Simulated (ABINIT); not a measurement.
AgAu in ABINIT: convergence with cutoff

The system is AgAu.

```xyz
2
Lattice="2.9180 0.0000 0.0000 0.0000 2.9180 0.0000 0.0000 0.0000 4.1895" Properties=species:S:1:pos:R:3 pbc="T T T"
Ag    0.0000    0.0000    0.0000
Au    1.4590    1.4590    2.0948
```

The cell was built by a generator and needn't be a form met in nature.

```yaml
Program: ABINIT 10.8.3 (patched build)
Task: single point
Functional: LDA
Potentials_or_basis: HGH LDA
Cutoff: 163 eV
k_mesh: 9 × 9 × 6
Occupations: cold (ABINIT), width 0.05 eV
Spin: no spin polarisation
```

These are the settings of the first run; the series varies cutoff, with any setting tied to it.

Hardware: 1 thread of Arm Neoverse V2, with other jobs on the host.

Problem. The values tried are 6 Ha, 7.5 Ha, 9 Ha, 10.5 Ha, 13 Ha, 15 Ha, 17 Ha, 20 Ha, 24 Ha, loosest first. From which on does the energy stay within 1 meV/atom of the tightest run that finished?

Solution. From 13 Ha on.

```
 cutoff  energy less the tightest run (meV/atom)  SCF cycles  CPU time (s)  peak memory (GiB)
   6 Ha                                    18.68           8           1.1               0.06
 7.5 Ha                                     6.93           8           1.3               0.07
   9 Ha                                     2.89           8           1.7               0.07
10.5 Ha                                     1.26           8           2.1               0.07
  13 Ha                                     0.32           8           2.6               0.07
  15 Ha                                     0.16           9           3.4               0.07
  17 Ha                                     0.09           9           4.7               0.07
  20 Ha                                     0.03           9           5.4               0.07
  24 Ha                                     0.00           9           7.3               0.07
```

The tightest run that finished is the yardstick and may itself not be fully converged.

Caveat, for the tightest run too: HGH potentials are hard and often keep d shells in the core, so these values are rough. The run has no spin-orbit coupling, so splittings on Au are missing.
